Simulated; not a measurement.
A crystal relaxed with r2SCAN in a plane-wave code has space group P2 (No. 3) and a = 4.251 Å, b = 5.255 Å, c = 4.698 Å, β = 90.6°.

```tsv
atom	site	x	y	z
Si	1b	0.0000	0.6537	0.5000
Ge	1c	0.5000	0.8371	0.0000
Ge	1a	0.0000	0.3468	0.0000
Ge	1d	0.5000	0.1575	0.5000
Xx	2e	0.7431	0.8776	0.3365
Xx	2e	0.2259	0.6165	0.1843
Xx	2e	0.2709	0.1139	0.1674
Xx	2e	0.7719	0.3945	0.3340
```

With r2SCAN the gap is 3.51 eV and direct, at Γ. HSE06 gives a direct gap of 4.69 eV at Γ. PBE gives a direct gap of 2.78 eV at Γ. Meshes: r2SCAN 6×6×6, HSE06 4×4×4, PBE 6×6×6. r2SCAN's ε∞ is 4.0, 3.8 and 3.9 along x, y and z.

**Question.** Which element is Xx?
A. S
B. Te
C. Se
D. O

**Answer.** D. Xx is O: a 12-atom cell of SiGe3O8 built on monoclinic HfO2 (relaxed group P2). Si is surrounded by 6 O at 1.77–1.84 Å; Ge is surrounded by 6 O at 1.86–1.92 Å; Ge is surrounded by 6 O at 1.85–1.91 Å; Ge is surrounded by 6 O at 1.85–1.96 Å; O is surrounded by 1 Si at 1.77 Å and 2 Ge at 1.89–1.96 Å; O is surrounded by 1 Si at 1.79 Å and 2 Ge at 1.86–1.91 Å; O is surrounded by 3 Ge at 1.85–1.92 Å; O is surrounded by 1 Si at 1.84 Å and 2 Ge at 1.87 Å.

The cell comes from a prototype generator: it can be a known phase or a hypothetical one. Spin polarisation is off.

The runs are scalar-relativistic, without spin-orbit coupling.

The meshes of the hybrids are coarse, so their gaps aren't converged to the digits shown.

For a response run the program warns that the ground state's bands aren't all converged, so ε∞ carries an extra error.

Run times: 7 timed runs behind this (inputs of 12 atoms) took 4.5 to 75 s of wall time each (median 45 s), on one NVIDIA H100 GPU, with 2 threads of AMD EPYC 7R13 (Zen 3). Among them: PBE band structure, 4.5 s; r2SCAN single point, 5.8 s; r2SCAN relaxation, 36 s; PBE relaxation, 45 s; HSE06 single point, 69 s. Each time covers all that its run computed. The hosts were shared, and the program was a development build.
